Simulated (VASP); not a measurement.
Wanted: the native input for a VASP 6.6.1 run.

```yaml
Task: single point
Functional: PBE
Potentials_or_basis: VASP PAW PBE potentials, release 64 (Sn_d, S)
Cutoff: 520 eV
k_mesh: 6 × 6 × 6
Occupations: gaussian, width 0.01 eV
Spin: no spin polarisation
Dipole_correction: no
Further_INCAR_settings: ALGO = Fast; EDIFF = 1e-07; NBANDS = 20
```

The structure of SnS2 lies in POSCAR:

```
SnS2
1.0
    1.7895413988      1.0331922083      6.0811431723
   -1.7895413988      1.0331922083      6.0811431723
    0.0000000000     -2.0663844167      6.0811431723
Sn S
1 2
Direct
    0.0000016245      0.0000016245      0.0000016245
    0.4211326501      0.4211326501      0.4211326501
    0.2455323921      0.2455323921      0.2455323921
```

The cell was built by a generator and needn't be a form met in nature.

The input as run:

INCAR

```
  ALGO = Fast
  EDIFF = 1E-7
  ENCUT = 520
  GGA = PE
  ISIF = 2
  ISMEAR = 0
  LASPH = True
  LCHARG = False
  LREAL = False
  LWAVE = False
  NBANDS = 20
  NELM = 80
  PREC = Accurate
  SIGMA = 0.01
```

KPOINTS

```
k-points
0
Gamma
  6 6 6
```

Potentials or basis: VASP PAW PBE potentials, release 64 (Sn_d, S).

Launch:

```sh
$ cat potpaw_PBE.64/Sn_d/POTCAR potpaw_PBE.64/S/POTCAR > POTCAR
$ mpirun -np 1 vasp_std > vasp.out
```

Results of the run:

```json
{
  "Pressure": "2.9 GPa",
  "Largest force": "0.208 eV/Å",
  "Band gap on the k mesh": "0.57 eV, indirect (least direct gap 0.89 eV)"
}
```

Caveat: spin-orbit coupling is left out, which moves the levels of the heavy elements.

Wall time 92 s on 1 thread of Intel(R) Xeon(R) 6975P-C (Granite Rapids) (shared host), peak memory 0.31 GiB.
